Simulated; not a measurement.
## An added Si started as a split pair with an O atom in α-quartz SiO2, 73 atoms, charge +2

All numbers come from an electronic-structure code (PAW, plane waves, no spin–orbit coupling) at the single k point (¼, ¼, ¼) without its symmetry partners. The atoms were relaxed with PBEsol in a fixed cell; other functionals are single points on those atoms unless said otherwise. The valence top and gap of the host come from its small cell on a dense mesh, with the band extrema sought between the mesh points, lined up by the mean potential, PBEsol gap 5.72 eV, HSE06 gap 7.67 eV. The charge correction uses an assumed dielectric constant of 4.5.

Cell: a = 9.902 Å, b = 9.902 Å, c = 10.886 Å, α = 90.00°, β = 90.00°, γ = 120.00°.

Nearest atoms after relaxation, from the placed atom (for vacancies from the middle of the vacant sites): O at 1.88 Å, O at 1.99 Å, O at 2.16 Å, O at 2.43 Å, Si at 2.73 Å, O at 2.84 Å, O at 2.84 Å, Si at 2.92 Å.

Chemical potentials μ are those of reference phases of the elements at zero temperature by the same functional (the usual solids, diamond for C, grey Sn, and the molecules H2, N2, O2, F2, Cl2, Br2 and S8).

```
functional  E(defect) − E(host) − Σ nμ + q·E_VBM (eV)  monopole (eV)  alignment (eV)  formation energy at E_F = VBM (eV)  moment (μB)             wall time, shared host
    PBEsol                                      -2.89           1.86            0.15                               -0.88  0 (no spin)  21 s on NVIDIA GB300 (relaxation)
     HSE06                                      -4.68           1.86            0.18                               -2.64  0 (no spin)               18 s on NVIDIA GB300
```

HSE06 one-electron levels near the gap (the ten most localised at most), from the host's valence top, not corrected for the charge's images:

| level (eV) | spin | filling | atoms sharing it | element of the atom with most weight |
| --- | --- | --- | --- | --- |
| -0.09 | both | 2.00 | 26.6 | spread |
| -0.03 | both | 2.00 | 27.4 | spread |
| 0.10 | both | 2.00 | 26.6 | spread |
| 0.13 | both | 2.00 | 27.8 | spread |
| 0.21 | both | 2.00 | 27.9 | spread |
| 0.23 | both | 2.00 | 22.3 | spread |
| 0.27 | both | 2.00 | 15.9 | O |
| 1.53 | both | 2.00 | 3.7 | Si |
| 7.08 | both | 0.00 | 3.6 | Si |
| 7.19 | both | 0.00 | 3.4 | Si |

All elements are taken at their own reference at once; growth conditions shift these energies, within the limits that competing phases set.

One k point and a cell of this size can leave errors of several tenths of an eV in such numbers.
